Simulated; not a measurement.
Mg, simple cubic: geometry optimisation

Computed with DFT, PBE, plane waves (420 eV) with PAW, scalar-relativistic.

k-point mesh 11×11×11, Fermi-Dirac smearing 0.1 eV, no spin polarisation. Cell and atoms relax.

Starting structure:

```cif
data_structure
_symmetry_space_group_name_H-M 'P 1'
_symmetry_Int_Tables_number 1
_cell_length_a 2.9278
_cell_length_b 2.9278
_cell_length_c 2.9278
_cell_angle_alpha 90.000
_cell_angle_beta 90.000
_cell_angle_gamma 90.000
_cell_volume 25.10
loop_
_atom_site_label
_atom_site_type_symbol
_atom_site_fract_x
_atom_site_fract_y
_atom_site_fract_z
_atom_site_occupancy
Mg1 Mg 0.00000 0.00000 0.00000 1
```

What cell does the relaxation end in?

Pm-3m with a = 3.021 Å; 27.56 Å³ per atom against 25.10 at the start (9.8 %).

How much energy does the relaxation gain?

18.3 meV per atom.

Path of the relaxation (the plane waves are chosen anew near the end, which can shift the energy a little):

| step | E − E(final) (meV/atom) | V (Å³/atom) | P (GPa) | max force (eV/Å) |
| --- | --- | --- | --- | --- |
| 0 | 18.35 | 25.096 | 2.57 | 0.000 |
| 1 | 2.00 | 26.715 | 0.76 | 0.000 |
| 2 | 0.08 | 27.458 | 0.09 | 0.000 |
| 3 | 0.05 | 27.559 | 0.00 | 0.000 |
| 4 | 0.00 | 27.559 | 0.01 | 0.000 |

Time and hardware: the PBE relaxation behind this took 6.4 s on one thread (processor not recorded). The program was a development build.
